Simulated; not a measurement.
## Ac2O3: pressure and energy above given cell against volume ratio

Plane-wave density functional theory, PAW datasets, Gaussian smearing 0.05 eV: equation of state, the given cell scaled in volume with shape and atoms relaxed at each volume. The results are calculated, by an electronic-structure code.

The cell before it is scaled or strained (space group P-3m1, No. 164):
```
cell vectors (Å)
   4.0998     0.0000     0.0000
  -2.0499     3.5506     0.0000
   0.0000     0.0000     6.3824
atoms (fractions of the cell vectors)
Ac  0.33330  0.66670  0.24680
Ac  0.66670  0.33330  0.75320
O   0.00000  0.00000  0.00000
O   0.33330  0.66670  0.64350
O   0.66670  0.33330  0.35650
```

Settings of every row: paw set soft_2; functional PBE; spin treatment none; moment partition spheres; spin axis none; wave cutoff 600 eV; k mesh 6x6x4; symmetry use detected.

Atom hubbard u: 0 on all atoms.

```csv
row,volume ratio,V (Å³/atom),pressure (GPa),energy above given cell (meV per atom)
1,0.945,17.559,6.015,18.32
2,0.96,17.838,4.208,9.46
3,0.98,18.21,?,?
4,1,18.581,0.004,0
5,1.02,18.953,-1.831,2.15
6,1.04,19.325,-3.488,8.34
7,1.07,19.882,-5.698,24.42
8,1.1,20.439,-7.595,47.63
```

Question: what pressure and energy above given cell should row 3 give?

Worked fit of pressure. Take u = (V_r/V)^(2/3) − 1 with V_r = 18.953 Å³ an atom, which is twice the finite (Eulerian) strain; such expansions in the strain, on which the Birch-Murnaghan equation of state is built, carry the rest volume and the bulk modulus. The shown rows have u = 0.05225, 0.04125, 0.0133, 0, -0.01287, -0.0314, -0.04908. Least squares give pressure = −1.8288 + 133.257 × u + 321.22 × u² GPa; a straight line predicts inner rows, each left out in turn, worse (root mean square 0.31 against 0.0057 GPa). The rows lie off it by 0.004, -0.007, 0.004, -0.002, 0.003, -0.002, 0.000 (root mean square 0.0037 GPa). The pressure vanishes at u = 0.0133, or V = 18.58 Å³ an atom, and there the bulk modulus with shape and atoms relaxed is B = −V dP/dV = (2/3)(1 + u) dP/du = 95.8 GPa. The withheld row has u = 0.02702, so the fit gives −1.8288 + 133.257 × (0.02702) + 321.22 × (0.02702)² = 2.006 GPa.

The calculation gave 2.006 GPa. The fit meets it to the printed digit.

Worked fit of energy above given cell. Take u = (V_r/V)^(2/3) − 1 with V_r = 18.953 Å³ an atom, which is twice the finite (Eulerian) strain; such expansions in the strain, on which the Birch-Murnaghan equation of state is built, carry the rest volume and the bulk modulus. The shown rows have u = 0.05225, 0.04125, 0.0133, 0, -0.01287, -0.0314, -0.04908. Least squares give energy above given cell = 2.154 − 323.93 × u + 12204.6 × u² − 1554 × u³ meV per atom; a parabola predicts inner rows, each left out in turn, worse (root mean square 0.053 against 0.016 meV per atom). The rows lie off it by -0.01, 0.01, 0.00, 0.00, -0.01, 0.01, -0.01. Its lowest point lies at u = 0.0133, or V = 18.58 Å³ an atom, and the curvature there gives the bulk modulus with shape and atoms relaxed, B = (4/9)(1 + u)² E″(u)/V = 95.6 GPa. The withheld row has u = 0.02702, so the fit gives 2.154 − 323.93 × (0.02702) + 12204.6 × (0.02702)² − 1554 × (0.02702)³ = 2.28 meV per atom.

The calculation gave 2.29 meV per atom. The fit lies 0.01 meV per atom (0.021 % of the column's range) below it, one unit of the last digit.

Wall-clock times with 5 atoms in the input, where recorded: PBE fixed-volume relaxation (7 runs), 20 to 29 s each; PBE single point, 38 s. They ran on 4 threads of AMD EPYC 7R43 (Zen 3). Launch command: `dft run input.yaml --threads 4 --pin off --max-ram 8192MiB --backend cpu --events-out ev --progress --plain --runs-dir out`. Each time covers all that its run computed. The hosts were shared, so the times are rough. The program was a development build.
